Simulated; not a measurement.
This HfSiW3 structure is the end of a relaxation. The cell was found from a proposed guess, not taken from experiment.

These are results of DFT PBE, scalar-relativistic, plane waves, PAW, not measurements. Cutoff 420 eV, Γ-centred mesh, Gaussian smearing, no spin polarisation.

```
Hf Si W
1.0
     2.21826  -11.44101    0.00000
     2.21826   11.44101    0.00000
     0.00000    0.00000    3.25969
Hf Si W
2 2 6
Direct
  0.79525 0.20475 0.00000
  0.20475 0.79525 0.00000
  0.31720 0.68280 0.50000
  0.68280 0.31720 0.50000
  0.00000 0.00000 0.00000
  0.09908 0.90092 0.50000
  0.90092 0.09908 0.50000
  0.40485 0.59515 0.00000
  0.50000 0.50000 0.50000
  0.59515 0.40485 0.00000
```

Formation energies are uncorrected and refer to the elements' standard structures at the same level.

(1) Find its symmetry and describe it.

(2) What is its formation energy per atom?

(3) Is it a metal?

Answers

(1) Cmmm (No. 65). Conventional cell: a = 4.437 Å, b = 22.882 Å, c = 3.260 Å. Hf is surrounded by 4 Si at 2.80 Å, 2 W at 2.92 Å, 2 Hf at 3.03 Å, 2 Si at 3.05 Å, 2 Hf at 3.26 Å and 2 W at 3.35 Å; Si has 2 W at 2.58 Å, 4 Hf at 2.80 Å, 2 W at 2.93 Å, 2 Hf at 3.05 Å and 2 Si at 3.26 Å; around W on a site of symmetry mmm lie 8 W at 2.75–2.79 Å and 6 W at 3.11–3.26 Å; W on a site of symmetry m2m is surrounded by 6 W at 2.75–2.79 Å, 2 Hf at 2.92 Å, 2 Si at 2.93 Å and 4 W at 3.17–3.26 Å; 2 more sites not described.

(2) −0.13 eV/atom. Whether it is stable depends on the other phases of the system, which aren't compared here.

(3) Yes, bands cross the Fermi level on the 8×8×10 mesh.

The last run used an 8×8×10 mesh (in the run's order of axes) for its 10-atom cell and Gaussian smearing of 0.10 eV. Spin–orbit coupling, which can matter for Hf and W, is left out. A structure relaxed within its symmetry needn't be a true minimum.

Of two of the runs behind this (PBE cell relaxation; inputs of 10 atoms), the shorter needed 5.1 min of wall time and the longer 23 min, on one thread of Intel Xeon at 2.5 GHz (Skylake/Cascade Lake). Launch command: `dft run input.yaml --threads 1 --pin off --max-ram 2560MiB --backend cpu --events-out ev --progress --plain --runs-dir out`. The hosts were shared with other jobs. The program was a development build.
